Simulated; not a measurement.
# Trial structures of Si2Ge2P: starts and ends

The calculation used an electronic-structure code, DFT PBE, scalar-relativistic, plane waves, PAW. Settings: cutoff 420 eV, Γ-centred meshes spaced at most about 0.3 Å⁻¹, and about 0.25 Å⁻¹ or finer for metals (2π included), Gaussian smearing. No spin polarisation in the final relaxations.

Each guess was relaxed in cell and atoms at zero pressure, within the symmetry of its start. All energies are static (0 K, no zero-point motion). Coordination counts Ge or Si atoms around P (for each partner element, those within 1.25 times its shortest distance or 1.15 times the sum of covalent radii, where it is the nearest in units of that sum or under 1.3; the shortest distance is added where it exceeds 1.18 times the sum of covalent radii).

```
guess      made from  start group  V start (Å³/atom)  end group  V end (Å³/atom)  coordination at the end  gap on mesh (eV)  E over the lowest end (meV/atom)
    1    Nb2CS2 type         R-3m               15.2       R-3m             17.3                      P 6                 0                                 0
    2  BaAs2Pd2 type       P4/mmm               17.2     P4/mmm             17.8           P 8 from 2.8 Å                 0                               342
    3  EuAs2Pd2 type         C2/m               16.0       C2/m             19.1                      P 6                 0                               149
    4    random cell       P6/mmm               21.8     P6/mmm             25.1                      P 2                 0                               509
    5    random cell         P6mm               17.0       P6mm             25.8                      P 1                 0                               583
    6    random cell       P4/mmm               17.7     P4/mmm             30.1                      P 6                 0                               943
    7  EuZn2As2 type        P-3m1               18.0          ?                ?                        ?                 ?                                 ?
```

Guess 7 as it starts:

```xyz
5
Lattice="3.9492 0.0000 0.0000 -1.9746 3.4201 0.0000 0.0000 0.0000 6.6533" Properties=species:S:1:pos:R:3 pbc="T T T"
Si    1.9746    1.1400    4.8772
Si    0.0000    2.2801    1.7761
Ge    1.9746    1.1400    2.4451
Ge    0.0000    2.2801    4.2082
P     0.0000    0.0000    0.0000
```

Q: Predict the end of this guess and its energy over the lowest end.

A: It ends in space group P-3m1 (No. 164), with a = 3.524 Å, c = 8.071 Å, 17.4 Å³/atom and no gap; its coordination is P 6. It lies 22 meV/atom over the lowest end, above guess 1 and below guess 3. Counting Ge or Si atoms around P, this end and the lowest (guess 1) both have P 6.

```cif
data_structure
_symmetry_space_group_name_H-M 'P-3m1'
_symmetry_Int_Tables_number 164
_cell_length_a 3.5236
_cell_length_b 3.5236
_cell_length_c 8.0709
_cell_angle_alpha 90.000
_cell_angle_beta 90.000
_cell_angle_gamma 120.000
_cell_volume 86.78
loop_
_atom_site_label
_atom_site_type_symbol
_atom_site_symmetry_multiplicity
_atom_site_Wyckoff_symbol
_atom_site_fract_x
_atom_site_fract_y
_atom_site_fract_z
_atom_site_occupancy
Si1 Si 2 d 0.66667 0.33333 0.82319 1
Ge1 Ge 2 d 0.66667 0.33333 0.38878 1
P1 P 1 a 0.00000 0.00000 0.00000 1
```

Formation energies are uncorrected and refer to the elements' standard structures at the same level. The references include black phosphorus.

Q: Is the lowest end bound against the elements?

A: No: its formation energy is +0.23 eV/atom. The separate elements lie lower, so it is unstable against them.

Weakly bound directions are ill-defined at this level, which has no dispersion term (P6/mmm), and this can change margins and order among such cells. A magnetic state wasn't ruled out in cells without spin, among them R-3m, P-3m1, C2/m, P4/mmm at 17.8 Å³/atom, P6/mmm and others. The reference form of P is held partly by dispersion forces, which this level lacks. Cells relaxed within their symmetry can be saddle points. A lower structure may well exist outside this small set. Some candidate types were left out of the draw beforehand, so a known form may be missing.

Run times: 7 of the runs behind this (PBE cell relaxation; inputs of 5 atoms) took 40 s to 7.3 min of wall time each (median 77 s), on one thread of Intel Xeon Platinum 8488C (Sapphire Rapids). Launch command: `dft run input.yaml --threads 1 --pin off --max-ram 2560MiB --backend cpu --events-out ev --progress --plain --runs-dir out`. The hosts were shared, and the program was a development build.
